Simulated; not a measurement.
Trial structure of Pr3F, not yet relaxed:

```yaml
crystal:
  lattice:
    - [0.00000, 3.62359, 3.62359]
    - [3.62359, 0.00000, 3.62359]
    - [3.62359, 3.62359, 0.00000]
  atoms:
    - { symbol: Pr, position: [0.25000, 0.25000, 0.25000] }
    - { symbol: Pr, position: [0.75000, 0.75000, 0.75000] }
    - { symbol: Pr, position: [0.50000, 0.50000, 0.50000] }
    - { symbol: F, position: [0.00000, 0.00000, 0.00000] }
```

Computed with an electronic-structure code, DFT PBE, scalar-relativistic, plane waves, PAW, and for the lanthanide a 4f-in-core norm-conserving potential. Settings: cutoff 660 eV, Γ-centred mesh 4×4×4 on the computed 4-atom cell, Gaussian smearing of 0.10 eV; no spin polarisation.

Formation energies are uncorrected and refer to the elements' standard structures at the same level (F₂ as a molecule).

Task: Estimate its pressure, forces and energy as it stands.

Result: The pressure is 8.7 GPa (it wants to expand), the largest force is 0.00 eV/Å (symmetry fixes the atoms), and the energy is −0.03 eV/atom against the elements. The shortest distance is 3.14 Å.

Task: How much does it gain on relaxing, and where does it end?

Result: Relaxing gains about 0.15 eV/atom (the start's value is from the coarse mesh, so the gain is rough) in 7 ionic steps and ends at −0.17 eV/atom on the finer mesh. The symmetry stays Fm-3m (No. 225). The end has the BiF3 (D0_3) type. The volume per atom grows by 24.7 %, from 23.8 to 29.7 Å³. The shortest distance goes from 3.14 Å (Pr–F and Pr–Pr) to 3.38 Å (Pr–F and Pr–Pr). Conventional cell: a = 7.800 Å. Around Pr on a site of symmetry -43m lie 4 F at 3.38 Å, 4 Pr at 3.38 Å and 6 Pr at 3.90 Å; around Pr on a site of symmetry m-3m lie 8 Pr at 3.38 Å and 6 F at 3.90 Å; around F lie 8 Pr at 3.38 Å and 6 Pr at 3.90 Å.

The last run used a 10×10×10 mesh for its 4-atom cell and Gaussian smearing of 0.10 eV. The relaxation can't lower the symmetry of the start. Symmetry constrained the relaxation, so the result can be a saddle point. Another cell of Pr3F relaxed alike, in P6_3/mmc, lies 0.52 eV/atom lower, so this cell isn't the stable form at this level.

The lanthanide is trivalent by construction, without f bands, f moments or other valences. The reference runs of the other elements, and any phases without the lanthanide, used 420 eV, which shifts energies against them by under 10 meV/atom. The lanthanide's reference is the lowest of its hcp, dhcp and fcc cells.

Wall-clock times, where recorded: PBE single point (4 atoms), 9.4 s; PBE cell relaxation (3 runs, 4 to 8 atoms), 35 s to 17 min each. They ran on one thread of Intel Xeon at 2.5 GHz (Skylake/Cascade Lake). Launch command: `dft run input.yaml --threads 1 --pin off --max-ram 2560MiB --backend cpu --events-out ev --progress --plain --runs-dir out`. This isn't a like-for-like benchmark. The hosts were shared, so the times are rough. The program was a development build.
